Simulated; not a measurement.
## PtI2: all-electron results

```xyz
3
Lattice="4.1428 0.0000 0.0000 -2.0714 3.5878 0.0000 0.0000 0.0000 6.0201" Properties=species:S:1:pos:R:3 pbc="T T T"
Pt    0.0000    0.0000    0.0000
I     0.0000    2.3919    1.5011
I     2.0714    1.1959    4.5191
```

Atoms are numbered in the order listed.

The structure comes from a relaxation in the same program, started in the CdI2 type, and has space group P-3m1. Whether it is a known phase or the ground state wasn't checked.

Spin–orbit coupling is left out, though it moves levels of the heavy atoms by tenths of an eV or more.

Levels of theory: DFT, PBE, all-electron LAPW, scalar-relativistic; DFT, PBE, PAW with the program's default frozen-core files, scalar-relativistic.

For LAPW: a Γ-centred 10×10×6 k mesh, Fermi–Dirac smearing of 0.05 eV, basis error target 0.5 meV/atom, no spin polarisation. PAW takes a cutoff of 420 eV at this cell. The runs share mesh, smearing and spin set-up. Values come from LAPW unless marked.

| Quantity | Value |
| --- | --- |
| Band gap | none: bands cross the Fermi level, a metal |
| Density of states at the Fermi level (0.2 eV bin) | 4.83 states/eV per cell |
| Löwdin charges (with 0.22 e of the cell spilling out of the atomic basis, so their sizes and signs hang on that basis) | Pt1 0.18, I2 0.02 e |
| Bader charges (from the PAW run) | Pt1 -0.06, I2 +0.03 e |
| Volume per atom | 29.83 Å³ |
| Pressure at this cell | 0.02 GPa |

Of two timed runs behind this (inputs of 3 atoms), the shorter took 53 s of wall time and the longer 3.2 min, on one thread (processor not recorded). Launch command: `dft run input.yaml --threads 1 --pin off --max-ram 3072MiB --backend cpu --events-out ev --progress --plain --runs-dir out`. The program was a development build.
